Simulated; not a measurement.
input.yaml

```yaml
crystal:
  lattice:
    - [3.5237269157, 0.0, 0.0]
    - [-1.7618634579, 3.0516370249, 0.0]
    - [0.0, 0.0, 5.797524034]
  atoms:
    - { symbol: Bi, position: [0.3333333333, 0.6666666667, 0.25] }
    - { symbol: Bi, position: [0.6666666667, 0.3333333333, 0.75] }
hamiltonian:
  xc: r2scan
  pseudopotentials:
    kind: paw
    paw:
      Bi: "pseudopotentials/Bi.paw"
basis:
  ecutwfc: 500
  fft_grid_basis: typed
kpoints:
  mp_grid: { grid: [17, 17, 9], shift: [0, 0, 0] }
magnetization:
  spin_polarized: false
scf:
  occupations: { method: fermi_dirac, width: 0.1 }
output:
  write_density: true
  write_potential: true
  elf: true
  volumetric_format: npy
```

Terminal output

```
Engine: dft, x86_64-unknown-linux-gnu
Pseudopotentials: kind: paw
Pseudopotential: Bi, paw, valence charge 15, recommended cutoff 500 eV (meta_gga) 
Functional definition: r2SCAN
  parameter k0 = 0.174
  parameter k1 = 0.065
  parameter a1 = 4.9479
  exchange = r2scan_x(k0 = k0, k1 = k1, a1 = a1)
  correlation = r2scan_c
Crystal: 2 atoms, lattice volume = 62.342 Å³
Basis set: ecut = 500 eV, 1581 PW (Γ), exchange–correlation on 108×108×180 points (64 copies of the dense FFT grid, shifted against one another)
Bands: 19, of which v1, the nominal top of the filled ones, is band 15 counted from 1 (14 counted from 0)
Symmetry: 24 space group operations
Space group: P63/mmc (ITA 194), of the structure as read, at distance tolerance 4.0e-5 Å
k-points: 165 of 2601
Non-local potential: Bi, projectors of the file, l = 0: 2, l = 1: 2, l = 2: 2, l = 3: 2
PAW form: soft (Blöchl's): semilocal exchange-correlation on the pseudo side does not see the compensation charge
PAW frozen core: Bi, regenerated for the run's functional (the file was generated under x = pbe(κ = 0.804, μ = 0.2195149727645171), c = pbe(β = 0.06672455060314922))
PAW one-centre angular grid: Bi, 590 points (default); XC on 160 Gauss nodes
Initial density: superposition of atomic densities (neutral atoms: chi_scale 0, normalization atom), corrected by the library's trained network
Initial wavefunctions: pseudopotential atomic-orbital guess
Functional: x = r2scan, c = r2scan; τ floored in thin density (d = 2e-4 eV/Å³)
SCF iter   1: F=—  HF=-24821.609179 eV  |F-HF|=—  |Δ(HF+E_count)|=         —  Δρ=3.35e-3  dr2=5.20e-3  dr2_τ=4.40e-4  ethr=1.77e-3  ⟨swp⟩=6.1  Hψ=14819  notcnv=0
SCF iter   2: F=—  HF=-24821.620096 eV  |F-HF|=—  |Δ(HF+E_count)|=   1.09e-2  Δρ=1.84e-3  dr2=1.85e-3  dr2_τ=7.78e-5  ethr=1.73e-5  ⟨swp⟩=2.8  Hψ=7808  notcnv=0  defer=4
SCF iter   3: F=—  HF=-24821.621777 eV  |F-HF|=—  |Δ(HF+E_count)|=   1.68e-3  Δρ=5.50e-4  dr2=2.40e-4  dr2_τ=3.06e-6  ethr=6.17e-6  ⟨swp⟩=3.0  Hψ=6106  notcnv=0  defer=4
SCF iter   4: F=—  HF=-24821.622052 eV  |F-HF|=—  |Δ(HF+E_count)|=   2.75e-4  Δρ=1.63e-4  dr2=1.50e-5  dr2_τ=3.70e-7  ethr=8.00e-7  ⟨swp⟩=2.6  Hψ=5256  notcnv=0  defer=4
SCF iter   5: F=—  HF=-24821.622069 eV  |F-HF|=—  |Δ(HF+E_count)|=   1.66e-5  Δρ=1.57e-5  dr2=9.23e-8  dr2_τ=1.52e-8  ethr=5.01e-8  ⟨swp⟩=2.0  Hψ=3979  notcnv=0  defer=4
SCF iter   6: F=-24821.622069 eV  HF=-24821.622069 eV  |F-HF|=2.72e-8  |Δ(HF+E_count)|=   5.63e-7  Δρ=5.38e-6  dr2=9.76e-9  dr2_τ=3.38e-10  ethr=3.08e-10  ⟨swp⟩=3.1  Hψ=12839  notcnv=0
SCF 1 converged in 6 iterations: F = -24821.622069 eV  dr2 = 9.76e-9
SCF converged after 6 iterations
Free energy (F): -24821.622069 eV
Harris-Foulkes:  -24821.622069 eV  (|F-HF|=2.72e-8)
Internal energy: -24821.581982 eV  (E = F + TS)
E sigma→0 (E₀):  -24821.602026 eV
Entropy (-TS):   -0.040088 eV (-20.044 meV/atom)
Fermi energy:    11.747977 eV
--- Per-component energies (eV) ---
  E_band       = -185.729998
  E_kinetic    = 601.759634
  E_local      = -2803.860685  (includes V_loc(G=0)·N_el)
  E_nonlocal   = 1122.505165
  E_hartree    = 888.088823
  E_xc         = -281.451967
  E_vxc        = -312.933442  (∫ρ·V_xc dr)
  E_paw        = -21377.072621  (= ΣΔE_a)
  E_vpaw       = -591.228348  (= ΣTr[D̂ρ^β])
  E_aug_tail   = -0.000562  (compensation charges beyond the density's cutoff)
  E_vtau       = 21.851649  (kinetic-family band-sum trace: ∫τ·v_τ [+ j·A + Jᵃ·Aᵃ] dr)
  E_ewald      = -2973.300864
  E_core_change = 1.751094  (= ΣΔE_core)
  E_smearing   = -0.040088  (= −TS)
  E_closure    = -0.000000  (closes the sum)
  Σ components = -24821.622069   (vs F -24821.622069, Δ=0.00e0)
--- Band table (eV; the first three rows and the last of 165) ---
  k-point 0: bands = ["-12.1876", "-12.1774", "-12.1648", "-12.1648", "-12.1558", "-12.1558", "-12.1313", "-12.1313", "-12.0367", "-12.0367", "-2.4686", "0.5249", "6.1807", "15.2836", "15.2836", "16.8731", "16.9144", "16.9144", "19.3499"]
  k-point 1: bands = ["-12.1871", "-12.1776", "-12.1678", "-12.1678", "-12.1572", "-12.1572", "-12.1251", "-12.1251", "-12.0384", "-12.0384", "-2.4129", "0.3510", "6.4794", "15.3273", "15.3273", "16.1516", "16.8611", "16.8611", "19.3952"]
  k-point 2: bands = ["-12.1857", "-12.1780", "-12.1725", "-12.1725", "-12.1610", "-12.1610", "-12.1115", "-12.1115", "-12.0437", "-12.0437", "-2.2464", "-0.0793", "7.2827", "14.6526", "15.4550", "15.4550", "16.7077", "16.7077", "19.5320"]
  k-point 164: bands = ["-12.1893", "-12.1884", "-12.1451", "-12.1155", "-12.1055", "-12.1021", "-12.0776", "-12.0760", "-12.0332", "-12.0304", "1.4790", "1.5351", "7.6332", "7.7269", "8.7315", "9.1911", "14.3139", "14.5220", "19.2350"]
```

Command:

```sh
dft run input.yaml --threads 1 --pin off --max-ram 3584MiB --backend cpu --events-out ev --progress --plain --runs-dir out
```

On 1 thread of Intel(R) Xeon(R) Platinum 8259CL CPU @ 2.50GHz (Skylake/Cascade Lake) (shared host) this took about 28 s of wall time and 28 s of CPU time.
